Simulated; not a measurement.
# Al$_{3}$FeSi$_{2}$: computed properties

Theory: DFT PBE, scalar-relativistic, plane waves, PAW.

Plane waves to 420 eV, a k mesh through Γ of 6×6×14 on the computed 6-atom cell and Gaussian smearing (0.10 eV); collinear spin from starting moments 0.0 0.0 0.0 3.7 0.0 0.0 μB.

The structure is relaxed at this level of theory with its symmetry kept, and needn't be the ground state of this composition.

```xyz
6
Lattice="8.4413 0.0000 0.0000 -4.2206 7.3104 0.0000 0.0000 0.0000 2.6391" Properties=species:S:1:pos:R:3 pbc="T T T"
Al    4.2206    0.0000    1.3195
Al   -2.1103    3.6552    1.3195
Al    2.1103    3.6552    1.3195
Fe    0.0000    0.0000    1.3195
Si    0.0000    4.8736    1.3195
Si    4.2206    2.4368    1.3195
```

- Space group: P6/mmm (No. 191)
- Volume per atom: 27.14 Å³
- Formation energy from the elements' standard states (uncorrected): +1.129 eV/atom
- Kohn–Sham band gap: none (metal)
- Density of states at the Fermi level: 5.7 states/eV per cell
- Orbital (Löwdin) character within 0.5 eV of the Fermi level: Fe 3d 43 %, Al 3p 27 %, Si 3p 16 %
- Bader charge by site (e): Al (3 in the cell) 0.82, Fe (1 in the cell) 0.01, Si (2 in the cell) -1.23
- Total moment: 3.53 μB per cell
- Moment by site (μB): Fe4 3.33

Only this magnetic start was tried.

Another cell of Al3FeSi2 relaxed alike, in Cmmm, lies 1.04 eV/atom lower, so this cell isn't the stable form at this level.

The cell was found from a structure generator's guess, not taken from experiment. Löwdin shares on free-atom orbitals overweight diffuse shells.

Wall-clock times with 6 atoms in the input, where recorded: PBE cell relaxation (2 runs), 3.6 to 4 min each; PBE single point, 23 min. They ran on one thread of Arm Neoverse V2. Launch command: `dft run input.yaml --threads 1 --pin off --max-ram 2560MiB --backend cpu --events-out ev --progress --plain --runs-dir out`. Each time covers all that its run computed. The hosts were shared, so the times are rough. The program was a development build.
